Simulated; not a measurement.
In started on a Zn site in wurtzite ZnO, 96 atoms, charge 0

Theory: DFT, PBEsol, PAW, plane waves.

Command:

```sh
dft run in.yaml --threads 8 --pin off --max-ram 118750MiB --runs-dir r --events-out ev --progress --plain --backend cuda --devices 0, --max-vram 170GiB
```

The input less its lattice and atoms (starting moments on atoms near the defect: 1 μB in all):

```yaml
crystal:
  symmetry: { detect: false }
kpoints:
  mp_grid: { grid: [1, 1, 1], shift: [0.25, 0.25, 0.25] }
hamiltonian:
  xc: pbesol
magnetization:
  spin_polarized: true
scf:
  occupations: { method: fermi_dirac, width: 0.01 }
relax:
  f_tol: 0.03
  max_steps: 80
  escape_saddle: false
  adjacent_minimum: "off"
output:
  forces: true
  eigenvalues: true
  populations: true
```

Start:

```
Zn O In
1.0
     9.68977    0.00000    0.00000
     0.00000   11.18878    0.00000
     0.00000    0.00000   10.42904
Zn O In
47 48 1
Direct
  0.16590 0.08322 0.25142
  0.16730 0.08607 0.75153
  0.00055 0.33196 0.24794
  0.99805 0.33190 0.74522
  0.50086 0.08048 0.24892
  0.50001 0.08326 0.75039
  0.32950 0.33411 0.25346
  0.33358 0.33199 0.75108
  0.16492 0.58276 0.25099
  0.16803 0.58303 0.74807
  0.00295 0.83086 0.24868
  0.00376 0.83238 0.74485
  0.83506 0.08407 0.25025
  0.83703 0.08528 0.74927
  0.66369 0.33589 0.24881
  0.66432 0.33504 0.74791
  0.49650 0.58328 0.24917
  0.49680 0.58509 0.74716
  0.33175 0.83301 0.25117
  0.33442 0.82890 0.75187
  0.83521 0.57907 0.24867
  0.83505 0.57900 0.74933
  0.66683 0.83629 0.24885
  0.66824 0.83424 0.75011
  0.00118 0.16852 0.50102
  0.00221 0.16693 0.99769
  0.32953 0.16452 0.49832
  0.33553 0.16641 0.00090
  0.16369 0.41525 0.49833
  0.16462 0.41783 0.00177
  0.00147 0.66557 0.49924
  0.00420 0.66670 0.00188
  0.66711 0.16285 0.49619
  0.66365 0.16433 0.99909
  0.50313 0.41775 0.99946
  0.33574 0.66597 0.50078
  0.33258 0.66463 0.99829
  0.16818 0.91902 0.50103
  0.16742 0.91620 0.99963
  0.83282 0.41519 0.49987
  0.83144 0.41738 0.99890
  0.66509 0.66747 0.49861
  0.66556 0.66599 0.99965
  0.50090 0.91692 0.49914
  0.50114 0.91709 0.99925
  0.83385 0.91618 0.50002
  0.83547 0.91946 0.99682
  0.99917 0.16614 0.19064
  0.99791 0.16516 0.68742
  0.33336 0.16449 0.18979
  0.33226 0.16648 0.68583
  0.16706 0.41671 0.18881
  0.16310 0.41509 0.69071
  0.00114 0.66551 0.18649
  0.99993 0.66553 0.68915
  0.66708 0.16614 0.18964
  0.66413 0.16326 0.68878
  0.50113 0.41717 0.18640
  0.50057 0.41729 0.68913
  0.33153 0.66751 0.18982
  0.33451 0.66384 0.68725
  0.17104 0.91627 0.18527
  0.17231 0.91636 0.68914
  0.83306 0.41632 0.18600
  0.83331 0.41538 0.68855
  0.66735 0.66555 0.18961
  0.66483 0.66573 0.68789
  0.50286 0.91723 0.19098
  0.50354 0.91759 0.69385
  0.83139 0.91790 0.18918
  0.83096 0.91822 0.68938
  0.16789 0.08303 0.43539
  0.16592 0.08422 0.94037
  0.99773 0.33324 0.44107
  0.00294 0.33393 0.93688
  0.49727 0.08296 0.43772
  0.49815 0.08235 0.93876
  0.33283 0.32967 0.43815
  0.33262 0.33442 0.93919
  0.16625 0.58184 0.44184
  0.16839 0.58386 0.93701
  0.99902 0.83294 0.43745
  0.00326 0.83320 0.93752
  0.83193 0.08353 0.43591
  0.83341 0.08551 0.93753
  0.66372 0.33285 0.43820
  0.66709 0.33195 0.94087
  0.50077 0.58101 0.43879
  0.49797 0.58263 0.93652
  0.33303 0.82959 0.43887
  0.33326 0.82985 0.93947
  0.82963 0.58356 0.43909
  0.83308 0.58312 0.93943
  0.66722 0.83480 0.43882
  0.66325 0.83344 0.93796
  0.50165 0.41942 0.50294
```

Steps:

| step | energy less the first (eV) | largest force component (eV/Å) |
| --- | --- | --- |
| start | 0.000 | 2.260 |
| 1 | -0.858 | 0.690 |
| 2 | -1.191 | 0.059 |
| 3 | -1.193 | 0.007 |

End:

```xyz
96
Lattice="9.6898 0.0000 0.0000 0.0000 11.1888 0.0000 0.0000 0.0000 10.4290" Properties=species:S:1:pos:R:3 pbc="T T T"
Zn    1.6034    0.9177    2.5890
Zn    1.6071    0.9201    7.8140
Zn    9.6894    3.7186    2.5901
Zn    9.6885    3.7203    7.8179
Zn    4.8445    0.9204    2.6001
Zn    4.8437    0.9239    7.8157
Zn    3.1963    3.7017    2.5345
Zn    3.1911    3.7002    7.8765
Zn    1.6101    6.5274    2.6007
Zn    1.6113    6.5268    7.8172
Zn    9.6895    9.3164    2.5892
Zn    9.6888    9.3141    7.8124
Zn    8.0856    0.9179    2.5890
Zn    8.0804    0.9202    7.8140
Zn    6.4927    3.7016    2.5348
Zn    6.4960    3.7001    7.8766
Zn    4.8445    6.5679    2.5359
Zn    4.8436    6.5706    7.8758
Zn    3.2241    9.3351    2.5906
Zn    3.2276    9.3295    7.8144
Zn    8.0787    6.5275    2.6007
Zn    8.0763    6.5268    7.8175
Zn    6.4650    9.3355    2.5908
Zn    6.4605    9.3300    7.8146
Zn    0.0011    1.8529    5.2092
Zn    0.0004    1.8587   10.4151
Zn    3.2032    1.7966    5.2189
Zn    3.2285    1.8388   10.4205
Zn    1.5658    4.6674    5.2220
Zn    1.6016    4.6676   10.4209
Zn    0.0005    7.4524    5.2045
Zn    0.0003    7.4583   10.4219
Zn    6.4882    1.7960    5.2187
Zn    6.4615    1.8386   10.4203
Zn    4.8448    4.6591    0.0278
Zn    3.1903    7.5150    5.2189
Zn    3.2137    7.4678   10.4217
Zn    1.5983   10.2472    5.2059
Zn    1.6110   10.2505   10.4130
Zn    8.1261    4.6672    5.2219
Zn    8.0883    4.6675   10.4212
Zn    6.5004    7.5155    5.2193
Zn    6.4761    7.4680   10.4218
Zn    4.8453   10.2586    5.2055
Zn    4.8451   10.2490   10.4190
Zn    8.0932   10.2474    5.2058
Zn    8.0796   10.2507   10.4131
O     9.6894    1.8621    1.9588
O     9.6885    1.8615    7.1793
O     3.2273    1.8396    1.9647
O     3.2279    1.8643    7.1855
O     1.6032    4.6673    1.9648
O     1.6200    4.6561    7.1881
O     9.6893    7.4522    1.9663
O     9.6886    7.4498    7.1755
O     6.4617    1.8397    1.9645
O     6.4592    1.8641    7.1854
O     4.8447    4.6604    2.0305
O     4.8433    4.6586    7.2738
O     3.2142    7.4682    1.9660
O     3.2330    7.4538    7.1853
O     1.6085   10.2498    1.9561
O     1.6114   10.2491    7.1771
O     8.0856    4.6673    1.9651
O     8.0670    4.6562    7.1880
O     6.4748    7.4685    1.9662
O     6.4544    7.4542    7.1859
O     4.8445   10.2511    1.9634
O     4.8439   10.2533    7.1767
O     8.0806   10.2499    1.9562
O     8.0764   10.2494    7.1771
O     1.5983    0.9137    4.5628
O     1.6126    0.9265    9.7832
O     0.0010    3.7112    4.5648
O     0.0001    3.7242    9.7859
O     4.8456    0.9407    4.5768
O     4.8450    0.9245    9.7847
O     3.1525    3.6745    4.5422
O     3.2311    3.7237    9.8336
O     1.6241    6.5187    4.5790
O     1.6132    6.5246    9.7859
O     0.0008    9.3050    4.5641
O     0.0004    9.3164    9.7825
O     8.0935    0.9139    4.5628
O     8.0778    0.9266    9.7832
O     6.5391    3.6742    4.5424
O     6.4589    3.7236    9.8339
O     4.8454    6.6248    4.5439
O     4.8451    6.5244    9.8338
O     3.2265    9.3485    4.5653
O     3.2300    9.3236    9.7841
O     8.0665    6.5189    4.5790
O     8.0770    6.5248    9.7863
O     6.4647    9.3490    4.5656
O     6.4605    9.3239    9.7843
In    4.8458    4.6625    5.1932
```

The run converged.

Time: 6.4 s of wall time on one NVIDIA GB200 with 8 processor threads, on a host shared with other runs; peak host memory 2.2 GiB.

Problem. How much energy did the relaxation gain, and which atom moved most?

Solution. 1.19 eV in 3 steps, from a start with small random displacements; atom 88 (O) moved 0.13 Å, the median atom 0.03 Å (drift of the whole cell removed).

The moment started at 1 μB and ended at 0.0 μB; no other spin state is shown. The program warned that the state may not be the lowest. The one k point has no symmetry partners, which can distort the end along one axis.
